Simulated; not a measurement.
**Relaxing Zr3Ti**

Level of theory: DFT PBE, scalar-relativistic, plane waves, PAW. Cutoff 420 eV, Γ-centred k mesh, Gaussian smearing, no spin polarisation in the final step.

The start puts Zr3Ti on the ReO3 structure type (Pm-3m, No. 221), with Ti in place of Re, Zr in place of O, at a guessed volume.

```xyz
4
Lattice="4.3074 0.0000 0.0000 0.0000 4.3074 0.0000 0.0000 0.0000 4.3074" Properties=species:S:1:pos:R:3 pbc="T T T"
Zr    2.1537    0.0000    0.0000
Zr    0.0000    2.1537    0.0000
Zr    0.0000    0.0000    2.1537
Ti    0.0000    0.0000    0.0000
```

Cell and atoms relax at zero pressure; the relaxation can't lower the symmetry of the start. After a coarse first stage the cell is made exact in the group found at 0.06 Å.

Energies over the elements count from the elements' standard structures at the same level, with no empirical corrections.

(1) Describe the relaxed structure.

(2) What are its volume, energy, density and gap?

Answers

(1) It keeps Pm-3m (No. 221). The result has the ReO3 structure. Conventional cell: a = 5.029 Å. Zr has 2 Ti at 2.51 Å; Ti has 6 Zr at 2.51 Å.

```xyz
4
Lattice="5.0291 0.0000 0.0000 0.0000 5.0291 0.0000 0.0000 0.0000 5.0291" Properties=species:S:1:pos:R:3 pbc="T T T"
Zr    2.5146    0.0000    0.0000
Zr    0.0000    2.5146    0.0000
Zr    0.0000    0.0000    2.5146
Ti    0.0000    0.0000    0.0000
```

(2) The volume per atom is 31.80 Å³ and the density is 4.20 g/cm³. The energy over the elements is 1.46 eV/atom and the gap on the 10×10×10 mesh is 0 eV (a metal).

The final run used a 10×10×10 mesh on its 4-atom cell and 0.10 eV smearing. For metals, differences of a few meV/atom aren't resolved. A structure relaxed within its symmetry needn't be a true minimum.

Cost: 3 runs of about 0.99 core-minutes in all, on Intel Xeon Platinum 8488C (Sapphire Rapids) (shared hosts).